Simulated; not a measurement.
# LuBi2ClO4: input and output

Input file of the program:

```yaml
crystal:
  lattice:
    - [3.774564, 0.0, 0.0]
    - [0.0, 3.774564, 0.0]
    - [0.0, 0.0, 8.962723]
  atoms:
    - { symbol: Lu, position: [0.0, 0.0, 0.0] }
    - { symbol: Bi, position: [0.5, 0.5, 0.7293] }
    - { symbol: Bi, position: [0.5, 0.5, 0.2707] }
    - { symbol: O, position: [0.5, 0.0, 0.854] }
    - { symbol: O, position: [0.0, 0.5, 0.854] }
    - { symbol: O, position: [0.5, 0.0, 0.146] }
    - { symbol: O, position: [0.0, 0.5, 0.146] }
    - { symbol: Cl, position: [0.0, 0.0, 0.5] }
  symmetry: { tolerance: 0.0003 }
kpoints:
  mp_grid: { grid: [7, 7, 3], shift: [0, 0, 0] }
  band_path:
    path:
      - [0.0, 0.0, 0.0]
      - [0.0, 0.5, 0.0]
      - [0.5, 0.5, 0.0]
      - [0.0, 0.0, 0.0]
      - [0.0, 0.0, 0.5]
      - [0.0, 0.5, 0.5]
      - [0.5, 0.5, 0.5]
      - [0.0, 0.0, 0.5]
      - [0.0, 0.5, 0.0]
      - [0.0, 0.5, 0.5]
      - [0.5, 0.5, 0.0]
    npoints: 6
magnetization:
  spin_polarized: false
scf:
  occupations: { method: methfessel_paxton, width: 0.1126 }
  lower_state_search: "off"
  max_iter: 200
hamiltonian:
  pseudopotentials: { kind: paw }
  xc: pbe
basis:
  ecutwfc: 420
  fft_grid_basis: typed
output:
  forces: true
  stress: true
  eigenvalues: true
  bader: true
  populations: true
  elf: true
  write_potential: true
  volumetric_format: npy
  dos:
    e_range: [-12, 8]
    de: 0.05
    projected: { site_lists: { Bi: [Bi], Cl: [Cl], Lu: [Lu], O: [O] } }
checkpoint:
  read: saved_state
```

The saved state is an earlier solution for the same cell, perhaps on another mesh. 

Parts of the output:

```
Lu: projections on atomic orbitals take those of the free atom [Kr 4d10] 4f14 5s2 5p6 5d1 6s2, of charge +0.00 (hamiltonian.pseudopotentials.projection_atoms); the dataset's partial waves leave at most 5.1e-5 of an orbital's norm unspanned inside its sphere
Pseudopotentials: kind: paw
Pseudopotential: Lu, paw, valence charge 25, recommended cutoff 420 eV (normal), Lu.paw
Pseudopotential: Bi, paw, valence charge 15, recommended cutoff 420 eV (normal), Bi.paw
Pseudopotential: O, paw, valence charge 6, recommended cutoff 420 eV (normal), O.paw
Pseudopotential: Cl, paw, valence charge 7, recommended cutoff 420 eV (normal), Cl.paw
Functional definition: PBE
  exchange = pbe_x(kappa = kappa, mu = beta*pi^2/3)
  correlation = pbe_c(beta = beta)
Crystal: 8 atoms, lattice volume = 127.695 Å³
Basis set: ecut = 420 eV, 2477 PW (Γ), exchange–correlation on 54×54×120 points (8 copies of the dense FFT grid, shifted against one another)
Bands: 52, of which v1, the nominal top of the filled ones, is band 43 counted from 1 (42 counted from 0)
Symmetry: 16 space group operations
Space group: P4/mmm (ITA 123), of the structure as read, at distance tolerance 1.5e-3 Å
k-points: 20 of 147
Initial density: read from a saved state, or passed on in memory by an earlier SCF of this step, an earlier step, the calling program or the single point that the run made first
Functional: x = pbe(κ = 0.804, μ = 0.2195), c = pbe(β = 0.0667)
Free energy (F): -42880.5149 eV
Harris-Foulkes:  -42880.5149 eV  (|F-HF|=6.12e-8)
Internal energy: -42880.5149 eV  (E = F + TS)
E sigma→0 (E₀):  -42880.5149 eV
Fermi energy:    10.9862 eV
--- Per-component energies (eV) ---
  E_band       = -120.1778
  E_kinetic    = 1894.6044
  E_local      = -14906.3152  (includes V_loc(G=0)·N_el)
  E_nonlocal   = 1928.5210
  E_hartree    = 6189.6574
  E_xc         = -928.7100
  E_vxc        = -1052.8389  (∫ρ·V_xc dr)
  E_paw        = -29995.1264  (= ΣΔE_a)
  E_vpaw       = -363.4752  (= ΣTr[D̂ρ^β])
  E_aug_tail   = 0.0090  (compensation charges beyond the density's cutoff)
  E_ewald      = -7063.1552
  E_smearing   = 0.0000  (= −TS)
--- Forces (eV/Å), atoms counted from 1 ---
  atom   1  Lu     0.0000     0.0000     0.0000
  atom   2  Bi     0.0000     0.0000    -1.2336
  atom   3  Bi     0.0000     0.0000     1.2336
  atom   4  O      0.0000     0.0000    -0.0673
  atom   5  O      0.0000     0.0000    -0.0673
  atom   6  O      0.0000     0.0000     0.0673
  atom   7  O      0.0000     0.0000     0.0673
  atom   8  Cl     0.0000     0.0000     0.0000
--- Stress (GPa, compression-positive) ---
        9.9713       0.0000       0.0000
        0.0000       9.9713       0.0000
        0.0000       0.0000       8.3736
  P = ⅓ Tr σ = 9.4388 GPa (94.388 kbar)
```

Absolute energies hang on the potentials; compare differences alone.

Origin: a known structure type with other elements, at an estimated volume, so it need not be a known compound.

Time and hardware: the run behind this (8 atoms in its input) took 42 s of wall time on one thread (processor not recorded). The program was a development build.
